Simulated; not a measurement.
Method: DFT PBE, scalar-relativistic, plane waves, PAW, and for the lanthanide a 4f-in-core norm-conserving potential. Settings: cutoff 690 eV, Γ-centred meshes spaced at most about 0.3 Å⁻¹, and about 0.25 Å⁻¹ or finer for metals (2π included), Gaussian smearing. No spin polarisation.

These are static total energies at zero pressure.

Problem. Order these relaxed structures of HoS4 by energy, lowest first, with the energy over the lowest of them.
A.

Space group P6/mmm (No. 191). a = 4.833 Å, b = 4.833 Å, c = 7.302 Å, α = 90.00°, β = 90.00°, γ = 120.00°
```
atom  site  symmetry       x       y       z
  Ho    1b     6/mmm  0.0000  0.0000  0.5000
   S    2d      -6m2  0.3333  0.6667  0.5000
   S    2e       6mm  0.0000  0.0000  0.8680
```

B.

Space group P-3m1 (No. 164). a = 4.281 Å, b = 4.281 Å, c = 9.348 Å, α = 90.00°, β = 90.00°, γ = 120.00°
```
atom  site  symmetry       x       y       z
  Ho    1b      -3m. 0.0000  0.0000  0.5000
   S    2c       3m. 0.0000  0.0000  0.7721
   S    2d       3m. 0.3333  0.6667  0.3215
```

Solution. A (0 meV/atom), B (180 meV/atom). Counting S atoms around Ho (those within 1.25 times the shortest such distance or 1.15 times the sum of covalent radii, 1.27 where that leaves under three; a plus sign parts nearer from farther groups): A has Ho 8; B has Ho 2+6. A holds S–S pairs (shortest 1.93 Å); in B the shortest S–S distance is 2.62 Å, near bonding range too. Both come from invented guesses.

Weakly bound directions are ill-defined at this level, which has no dispersion term (P-3m1), and this can change margins and order among such cells. In P6/mmm, P-3m1 an odd number of valence electrons (the lanthanide is held trivalent, its 4f shell in the core) allows no gap without spin; another valence of the lanthanide, a larger cell or a magnetic state could open one. Cells relaxed within their symmetry can be saddle points. Some candidate types were left out of the draw beforehand, so a known form may be missing.

The lanthanide is trivalent by construction, without f bands, f moments or other valences.
